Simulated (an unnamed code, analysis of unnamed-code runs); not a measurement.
# N_O under the (100) surface of SnO2: energy against depth

Question: does neutral N_O prefer the (100) surface of SnO2 or the inside, and by how much? The same defect is put at one site in each of several layers from the top towards the middle of one slab. Model: a cell of 72 host atoms with 1 O taken out and 1 N put in.

Calculated with the unnamed code; plane-wave PAW DFT, PBE; a slab with vacuum, neutral defects.

## Step 1: The starting structure

The cell holds 72 atoms: 24 Sn, 47 O and 1 N. Cell: a = 9.623 Å, b = 9.530 Å, c = 22.000 Å, α = 90.0°, β = 90.0°, γ = 90.0°. It derives from SnO2 (space group P4_2/mnm), repeated 3×2×1. Vacuum lies along c. Nearest the centre at fractional (0.501, 0.421, 0.716): N34 at 0.00 Å, Sn40 at 2.02 Å, Sn16 at 2.02 Å, O45 at 2.60 Å, O36 at 3.17 Å, O12 at 3.17 Å, O10 at 3.21 Å, O58 at 3.21 Å.

Coordinates:

```xyz
72
Lattice="0.0000 9.6225 0.0000 -9.5296 0.0000 0.0000 0.0000 0.0000 22.0000" Properties=species:S:1:pos:R:3
Sn   -2.2534    1.6167    7.3162
Sn    0.0707    3.2200    9.7786
Sn   -2.3117    1.6161   12.2275
Sn    0.1288    3.2187   14.6892
O    -0.9363    1.6163    8.8952
O    -3.7287    1.6163   10.6829
O    -1.6343    3.2206    6.2566
O    -3.3988    3.2204    8.1601
O    -1.0167    1.6154   13.8457
O    -4.0166    1.6167   15.7487
O    -1.3469    3.2197   11.3229
O    -3.3188    3.2200   13.1103
Sn   -7.0187    1.6169    7.3173
Sn   -4.6933    3.2203    9.7783
Sn   -7.0763    1.6162   12.2270
Sn   -4.6363    3.2203   14.6888
O    -5.7010    1.6168    8.8958
O    -8.4946    1.6163   10.6838
O    -6.3996    3.2206    6.2573
O    -8.1638    3.2203    8.1612
O    -5.7807    1.6164   13.8446
O    -8.7811    1.6147   15.7488
O    -6.1114    3.2201   11.3225
O    -8.0832    3.2197   13.1108
Sn   -2.2539    4.8241    7.3165
Sn    0.0707    6.4276    9.7784
Sn   -2.3113    4.8235   12.2275
Sn    0.1289    6.4261   14.6891
O    -0.9364    4.8238    8.8956
O    -3.7290    4.8239   10.6833
O    -1.6333    6.4279    6.2576
O    -3.3993    6.4277    8.1598
O    -1.0167    4.8230   13.8458
N    -4.0163    4.8241   15.7484
O    -1.3469    6.4274   11.3227
O    -3.3186    6.4276   13.1102
Sn   -7.0186    4.8243    7.3168
Sn   -4.6933    6.4277    9.7784
Sn   -7.0764    4.8236   12.2271
Sn   -4.6360    6.4278   14.6889
O    -5.7008    4.8241    8.8953
O    -8.4946    4.8237   10.6838
O    -6.4010    6.4283    6.2564
O    -8.1637    6.4278    8.1611
O    -5.7811    4.8239   13.8450
O    -8.7816    4.8223   15.7492
O    -6.1112    6.4273   11.3226
O    -8.0831    6.4272   13.1105
Sn   -2.2537    8.0317    7.3164
Sn    0.0707    9.6350    9.7785
Sn   -2.3114    8.0312   12.2273
Sn    0.1289    9.6337   14.6889
O    -0.9365    8.0313    8.8955
O    -3.7287    8.0316   10.6829
O    -1.6342    9.6353    6.2566
O    -3.3989    9.6353    8.1601
O    -1.0166    8.0305   13.8457
O    -4.0170    8.0316   15.7489
O    -1.3464    9.6350   11.3232
O    -3.3190    9.6349   13.1102
Sn   -7.0188    8.0319    7.3171
Sn   -4.6937    9.6353    9.7781
Sn   -7.0760    8.0311   12.2270
Sn   -4.6362    9.6353   14.6892
O    -5.7007    8.0313    8.8953
O    -8.4942    8.0311   10.6835
O    -6.3996    9.6358    6.2575
O    -8.1638    9.6353    8.1612
O    -5.7806    8.0315   13.8444
O    -8.7808    8.0298   15.7485
O    -6.1119    9.6350   11.3217
O    -8.0828    9.6346   13.1106
```

The cell's shortest repeat is 9.5 Å.

## Step 2: The clean slab

The slab is cut stoichiometric, symmetric and without a dipole, at the in-plane lattice of the database's bulk structure, and all its atoms relax. Miller indices refer to pymatgen's conventional standard cell, whose axes can be ordered otherwise than in the space-group symbol.

slab/input.yaml

```yaml
crystal:
  lattice:
    - [0.0, 3.2075, 0.0]
    - [-4.764818, 0.0, 0.0]
    - [0.0, 0.0, 22.0]
  atoms:
    - { symbol: Sn, position: [0.5, 0.5, 0.337563] }
    - { symbol: Sn, position: [1.0, 0.0, 0.4458543] }
    - { symbol: Sn, position: [0.5, 0.5, 0.5541457] }
    - { symbol: Sn, position: [1.0, 0.0, 0.662437] }
    - { symbol: O, position: [0.5, 0.1940277, 0.4038313] }
    - { symbol: O, position: [0.5, 0.8059723, 0.4878774] }
    - { symbol: O, position: [1.0, 0.3059723, 0.29554] }
    - { symbol: O, position: [1.0, 0.6940277, 0.3795861] }
    - { symbol: O, position: [0.5, 0.1940277, 0.6204139] }
    - { symbol: O, position: [0.5, 0.8059723, 0.70446] }
    - { symbol: O, position: [1.0, 0.3059723, 0.5121226] }
    - { symbol: O, position: [1.0, 0.6940277, 0.5961687] }
basis:
  ecutwfc: 420
  xc_grid: 2
hamiltonian:
  xc: pbe
  pseudopotentials: { kind: paw, paw: { folder: soft_1 } }
kpoints:
  mp_grid: { grid: [6, 4, 1] }
scf:
  occupations: { method: fermi_dirac, width: 0.01 }
  max_iter: 100
relax:
  f_tol: 0.01
  max_steps: 100
  random_displacement: { amplitude: 0.03, seed: 6444 }
output:
  forces: true
  eigenvalues: true
```

On the command line:

```sh
$ dft run input.yaml --threads 32 --pin off --max-ram 84787MiB --backend cuda --events-out ev --progress --plain --runs-dir out --max-vram 78GiB
```

Numbers of over 12 decimals in the logs are rounded to 6 here.

What it wrote:

```text
[...]
Engine: dft, aarch64-unknown-linux-gnu
[...]
Pseudopotential: Sn, paw, valence charge 14, recommended cutoff 420 eV (normal), soft_1/Sn.paw
Pseudopotential: O, paw, valence charge 6, recommended cutoff 420 eV (normal), soft_1/O.paw
Functional definition: PBE
[...]
Crystal: 12 atoms, lattice volume = 336.229 Å³
Basis set: ecut = 420 eV, 6605 PW (Γ), exchange–correlation on 48×64×300 points (8 copies of the dense FFT grid, shifted against one another)
Bands: 64, of which v1, the nominal top of the filled ones, is band 52 counted from 1 (51 counted from 0)
[...]
k-points: 14 of 24 (time reversal used)
[...]
Functional: x = pbe(κ = 0.804, μ = 0.219515), c = pbe(β = 0.066725)
SCF iter   1: F=—  HF=-28646.919554 eV  |F-HF|=—  |Δ(HF+E_count)|=         —  Δρ=1.16e-1  dr2=4.80e1  ethr=3.10e-3  ⟨swp⟩=7.4  Hψ=4172  notcnv=0  defer=6
[...]
SCF iter   7: F=-28634.115382 eV  HF=-28634.115388 eV  |F-HF|=6.60e-6  |Δ(HF+E_count)|=   4.11e-5  Δρ=7.51e-5  dr2=1.53e-5  ethr=5.24e-8  ⟨swp⟩=8.6  Hψ=3700  notcnv=0
SCF 2 converged in 7 iterations: F = -28634.115382 eV  dr2 = 1.53e-5
[...]
SCF 7 converged in 8 iterations: F = -28634.265645 eV  dr2 = 1.58e-8
relax step   7: F+E_penalty+E_count = -28634.26564471 eV  Δ(F+E_penalty+E_count) = -6.086e-4 eV  max|allowed force component| = 7.512e-3 eV/Å  Δτ_max = 0.0147 Å  (8 SCF iters, accepted)
SCF converged after 8 iterations
[...]
--- Forces (eV/Å), atoms counted from 1 ---
[...]
--- Band table (eV; the first three rows and the last of 14) ---
[...]
--- Relaxed structure (7 steps of the walk, 6 accepted, 0 SCFs on fresh bases) ---
[...]
```

Elapsed: 8 s, on 1 × NVIDIA GB200 with 32 threads of Arm Neoverse V2, shared host; peak memory 1.2 GiB.

The steps of the relaxation:

```tsv
step	energy less that of the first step (eV)	largest force component (eV/Å)
1	0.0000	2.7879
2	-0.6266	0.9231
3	-0.7559	0.2654
4	-0.7738	0.0807
5	-0.7763	0.0348
6	-0.7705	0.2889
7	-0.7769	0.0075
```

Relaxation step 6 was tried and not accepted.

The atoms that moved most (Å, from the sites as typed, ahead of the random displacement, the mean shift of all atoms taken out):

```tsv
atom	dx	dy	dz	length
O7	-0.183	0.000	-0.249	0.309
O10	-0.183	0.000	0.249	0.309
O9	-0.095	0.000	0.191	0.214
O8	-0.095	0.000	-0.191	0.214
Sn4	0.124	0.000	0.113	0.167
Sn1	0.124	0.000	-0.113	0.167
O6	0.105	0.000	-0.051	0.117
O11	0.105	0.000	0.051	0.117
```

With the common shift taken out, atoms move by up to 0.31 Å from the bulk-cut sites, and by up to 0.25 Å along the normal.

On a dense mesh the slab's energy differs by under 1 meV an atom, so the sampling is kept; the layers are compared at one sampling, where most of this error should cancel, which was not tested.

## Step 3: Does the supercell reconstruct?

The clean supercell is relaxed from displaced atoms, since a reconstruction that only the larger cell allows would otherwise be counted to the defect.

pristine.relax/input.yaml

```yaml
crystal:
  lattice:
    - [0.0, 9.6225, 0.0]
    - [-9.529636, 0.0, 0.0]
    - [0.0, 0.0, 22.0]
  atoms:
    - { symbol: Sn, position: [0.16796528, 0.23646496, 0.33257317] }
    - { symbol: Sn, position: [0.33463312, -0.00745281, 0.44447257] }
    - { symbol: Sn, position: [0.1679657, 0.24254976, 0.55579101] }
    - { symbol: Sn, position: [0.33463305, -0.01353478, 0.66769153] }
[... 62 atom lines left out ...]
    - { symbol: O, position: [1.00129839, 0.67165608, 0.28436401] }
    - { symbol: O, position: [1.00130024, 0.85647976, 0.37102726] }
    - { symbol: O, position: [0.83463337, 0.60648399, 0.62923744] }
    - { symbol: O, position: [0.83463312, 0.92164984, 0.71589939] }
    - { symbol: O, position: [1.0012992, 0.64147082, 0.51459304] }
    - { symbol: O, position: [1.00129972, 0.84814985, 0.59599548] }
basis:
  ecutwfc: 420
  xc_grid: 2
hamiltonian:
  xc: pbe
  pseudopotentials: { kind: paw, paw: { folder: soft_1 } }
kpoints:
  mp_grid: { grid: [2, 2, 1] }
scf:
  occupations: { method: fermi_dirac, width: 0.01 }
  max_iter: 100
output:
  forces: true
relax:
  f_tol: 0.015
  max_steps: 80
  random_displacement: { amplitude: 0.05, seed: 6453 }
```

What it wrote:

```text
[...]
Crystal: 72 atoms, lattice volume = 2017.376 Å³
Basis set: ecut = 420 eV, 39419 PW (Γ), exchange–correlation on 144×128×300 points (8 copies of the dense FFT grid, shifted against one another)
Bands: 384, of which v1, the nominal top of the filled ones, is band 312 counted from 1 (311 counted from 0)
[...]
k-points: 4
[...]
relax step   1: F+E_penalty+E_count = -171804.13086942 eV  Δ(F+E_penalty+E_count) = +0.000e0 eV  max|allowed force component| = 2.149e0 eV/Å  Δτ_max = 0.0000 Å  (12 SCF iters, dr2 threshold 5.63e-6 eV [...]
[...]
SCF iter   7: F=-171805.274346 eV  HF=-171805.274384 eV  |F-HF|=3.79e-5  |Δ(HF+E_count)|=   4.57e-5  Δρ=6.22e-5  dr2=6.61e-5  ethr=1.60e-8  ⟨swp⟩=3.0  Hψ=5611  notcnv=0
SCF 2 converged in 7 iterations: F = -171805.274346 eV  dr2 = 6.61e-5
[...]
SCF 5 converged in 8 iterations: F = -171805.594013 eV  dr2 = 2.82e-8
[...]
relax step   5: F+E_penalty+E_count = -171805.59401267 eV  Δ(F+E_penalty+E_count) = -1.932e-3 eV  max|allowed force component| = 6.912e-3 eV/Å  Δτ_max = 0.0125 Å  (8 SCF iters, accepted)
SCF converged after 8 iterations
[...]
```

Elapsed: 7 s, on 1 × NVIDIA GB200 with 32 threads; peak memory 1.6 GiB; 27 s of CPU time.

Atoms end at most 0.00 Å from the small cell's positions, so the small cell's structure is at least a local minimum.

## Step 4: The defect, layer by layer

Each layer's defect is relaxed from random displacements. Layer 1 is shown in full.

layer1_M1.relax/input.yaml

```yaml
crystal:
  lattice:
    - [0.0, 9.6225, 0.0]
    - [-9.529636, 0.0, 0.0]
    - [0.0, 0.0, 22.0]
  atoms:
    - { symbol: Sn, position: [0.16800989, 0.23646103, 0.33255299] }
    - { symbol: Sn, position: [0.33463256, -0.00741376, 0.44447965] }
    - { symbol: Sn, position: [0.16794808, 0.24258522, 0.5557969] }
    - { symbol: Sn, position: [0.33449565, -0.01351206, 0.66769202] }
    - { symbol: O, position: [0.1679745, 0.09824829, 0.40432774] }
    - { symbol: O, position: [0.16797457, 0.39127354, 0.48558578] }
    - { symbol: O, position: [0.3346974, 0.17149386, 0.28438981] }
    - { symbol: O, position: [0.33466945, 0.35665731, 0.3709141] }
    - { symbol: O, position: [0.16788251, 0.10669023, 0.62935215] }
    - { symbol: O, position: [0.1680128, 0.42148818, 0.71584889] }
    - { symbol: O, position: [0.33460568, 0.14133472, 0.51467827] }
    - { symbol: O, position: [0.33462999, 0.34825659, 0.59592191] }
    - { symbol: Sn, position: [0.16803682, 0.73651417, 0.332605] }
    - { symbol: Sn, position: [0.33465994, 0.49250031, 0.44446626] }
    - { symbol: Sn, position: [0.16795889, 0.74255257, 0.55577423] }
    - { symbol: Sn, position: [0.3346652, 0.48650898, 0.66767358] }
    - { symbol: O, position: [0.16802139, 0.5982384, 0.40435231] }
    - { symbol: O, position: [0.16797332, 0.89139283, 0.48562627] }
    - { symbol: O, position: [0.33469125, 0.67154529, 0.28442162] }
    - { symbol: O, position: [0.33466404, 0.85667165, 0.37096219] }
    - { symbol: O, position: [0.1679837, 0.60660232, 0.62929843] }
    - { symbol: O, position: [0.1678058, 0.92144926, 0.71585646] }
    - { symbol: O, position: [0.33463876, 0.64130294, 0.51466126] }
    - { symbol: O, position: [0.33460115, 0.84821464, 0.59594713] }
    - { symbol: Sn, position: [0.50134, 0.23651401, 0.33257014] }
    - { symbol: Sn, position: [0.6679712, -0.00741983, 0.44447145] }
    - { symbol: Sn, position: [0.50127719, 0.24253741, 0.5557943] }
    - { symbol: Sn, position: [0.66782502, -0.01352474, 0.66768657] }
    - { symbol: O, position: [0.50130192, 0.09826029, 0.40434519] }
    - { symbol: O, position: [0.5013112, 0.39130777, 0.48560615] }
    - { symbol: O, position: [0.66800674, 0.1713943, 0.28443452] }
    - { symbol: O, position: [0.6679878, 0.35670539, 0.37090109] }
    - { symbol: O, position: [0.5012169, 0.10669065, 0.6293552] }
    - { symbol: "N", position: [0.50133291, 0.42145344, 0.71583732] }
    - { symbol: O, position: [0.66795495, 0.14133585, 0.51466803] }
    - { symbol: O, position: [0.66797415, 0.34824104, 0.59591777] }
    - { symbol: Sn, position: [0.50135744, 0.73650095, 0.33258383] }
    - { symbol: Sn, position: [0.66798766, 0.49249832, 0.44447201] }
    - { symbol: Sn, position: [0.50128285, 0.74256736, 0.55577568] }
    - { symbol: Sn, position: [0.66799533, 0.48648499, 0.66767796] }
    - { symbol: O, position: [0.5013337, 0.59821797, 0.40433383] }
    - { symbol: O, position: [0.50129013, 0.89138651, 0.48562672] }
    - { symbol: O, position: [0.66804597, 0.67168914, 0.28438136] }
    - { symbol: O, position: [0.66799636, 0.85666246, 0.37096003] }
    - { symbol: O, position: [0.50131862, 0.60663982, 0.62931712] }
    - { symbol: O, position: [0.50114594, 0.92150691, 0.71587458] }
    - { symbol: O, position: [0.66794758, 0.64128203, 0.51466235] }
    - { symbol: O, position: [0.66793551, 0.84820897, 0.59593361] }
    - { symbol: Sn, position: [0.83467702, 0.23649601, 0.33256456] }
    - { symbol: Sn, position: [1.00130184, -0.00741984, 0.44447915] }
    - { symbol: Sn, position: [0.83462626, 0.24254907, 0.55578647] }
    - { symbol: Sn, position: [1.00116796, -0.01353027, 0.66767806] }
    - { symbol: O, position: [0.83464051, 0.09827348, 0.40434254] }
    - { symbol: O, position: [0.83466435, 0.3912793, 0.48558647] }
    - { symbol: O, position: [1.00132971, 0.17148223, 0.28438902] }
    - { symbol: O, position: [1.00132768, 0.35666541, 0.37091274] }
    - { symbol: O, position: [0.83455465, 0.10667802, 0.62934823] }
    - { symbol: O, position: [0.83466761, 0.42153075, 0.71585855] }
    - { symbol: O, position: [1.00129875, 0.14128284, 0.51469314] }
    - { symbol: O, position: [1.00128758, 0.34827718, 0.59591895] }
    - { symbol: Sn, position: [0.83469608, 0.73652666, 0.33259475] }
    - { symbol: Sn, position: [1.00132734, 0.49253712, 0.44445709] }
    - { symbol: Sn, position: [0.83461508, 0.74252386, 0.55577319] }
    - { symbol: Sn, position: [1.00133392, 0.48650041, 0.66768864] }
    - { symbol: O, position: [0.83464209, 0.59821163, 0.4043324] }
    - { symbol: O, position: [0.83462024, 0.89134395, 0.48561206] }
    - { symbol: O, position: [1.00138484, 0.67154349, 0.28443223] }
    - { symbol: O, position: [1.00133387, 0.85667044, 0.37096475] }
    - { symbol: O, position: [0.8346538, 0.6065916, 0.62929133] }
    - { symbol: O, position: [0.83447732, 0.92142102, 0.71583883] }
    - { symbol: O, position: [1.00130356, 0.64136184, 0.51462393] }
    - { symbol: O, position: [1.001258, 0.84817979, 0.59593663] }
basis:
  ecutwfc: 420
  xc_grid: 2
hamiltonian:
  xc: pbe
  pseudopotentials: { kind: paw, paw: { folder: soft_1 } }
kpoints:
  mp_grid: { grid: [2, 2, 1] }
magnetization:
  spin_polarized: true
  initial_magnetization: 1
  spin_locking: { lock_magnetization: hard }
scf:
  occupations: { method: fermi_dirac, width: 0.01 }
  max_iter: 100
output:
  forces: true
relax:
  f_tol: 0.03
  max_steps: 90
  random_displacement: { amplitude: 0.05, seed: 6445 }
```

What it wrote:

```text
[...]
Crystal: 72 atoms, lattice volume = 2017.376 Å³
Basis set: ecut = 420 eV, 39419 PW (Γ), exchange–correlation on 144×128×300 points (8 copies of the dense FFT grid, shifted against one another)
Bands: 384, of which v1, the nominal top of the filled ones, is band 312 counted from 1 (311 counted from 0)
[...]
SCF 1 converged in 15 iterations: F = -171618.422104 eV  dr2 = 6.25e-7
[...]
relax step   1: F+E_penalty+E_count = -171618.42210415 eV  Δ(F+E_penalty+E_count) = +0.000e0 eV  max|allowed force component| = 2.348e0 eV/Å  Δτ_max = 0.0000 Å  (15 SCF iters, dr2 threshold 2.25e-5 eV [...]
[...]
SCF 6 converged in 12 iterations: F = -171620.100265 eV  dr2 = 5.76e-9
relax step   6: F+E_penalty+E_count = -171620.10026506 eV  Δ(F+E_penalty+E_count) = -1.081e-3 eV  max|allowed force component| = 1.159e-2 eV/Å  Δτ_max = 0.0228 Å  (12 SCF iters, accepted)
SCF converged after 12 iterations
[...]
```

Run time: 20 s. Hardware: 1 × NVIDIA GB200 with 32 threads; peak memory 1.8 GiB; 1.7 min of CPU time.

Relaxation path:

```tsv
step	energy less that of the first step (eV)	largest force component (eV/Å)
1	0.0000	2.3482
2	-1.2979	1.3599
3	-1.6528	0.2239
4	-1.6691	0.0764
5	-1.6771	0.0556
6	-1.6782	0.0116
```

The atoms that moved most (Å, from the sites as typed, ahead of the random displacement, the mean shift of all atoms taken out):

```tsv
atom	dx	dy	dz	length
N34	0.078	0.000	0.132	0.153
O33	-0.026	0.001	0.021	0.034
O58	0.012	0.027	-0.003	0.029
O10	0.010	-0.028	-0.002	0.029
Sn16	0.000	-0.026	0.003	0.027
Sn40	0.000	0.026	0.003	0.026
O60	-0.003	0.000	-0.016	0.016
O24	-0.011	-0.002	-0.007	0.014
```

Neighbours of N34 at the end:

```tsv
atom	distance (Å)
Sn40	2.134
Sn16	2.134
O45	2.743
O58	3.238
O10	3.238
O12	3.260
O36	3.261
O33	3.526
```

All relaxations:

```tsv
layer	depth (Å)	moment (μB)	outcome	structures computed	largest displacement from the input (Å)	time
1	0.00	1	converged	6	0.15	20 s
2	1.90	1	converged	7	0.14	22 s
3	4.43	1	converged	6	0.06	18 s
```

The relaxation ends 23 meV an atom lower than the displaced start, with a largest force component of 0.012 eV/Å.

(Part 1 of 2 ends here.)

[Logs are printed without paths, hosts, clocks, repeated set-up lines and the standing remarks that a program may print on its own settings, such as how far it seeks lower states.]

[Hosts, paths, dates, database ids (printed as entryN), source tags and the programs' standing remarks are cut or masked in the printed files.]

[Maps of the electrostatic potential energy from the unnamed code leave out the sawtooth potential of an applied field or a dipole correction, so their vacuum need not be flat.]
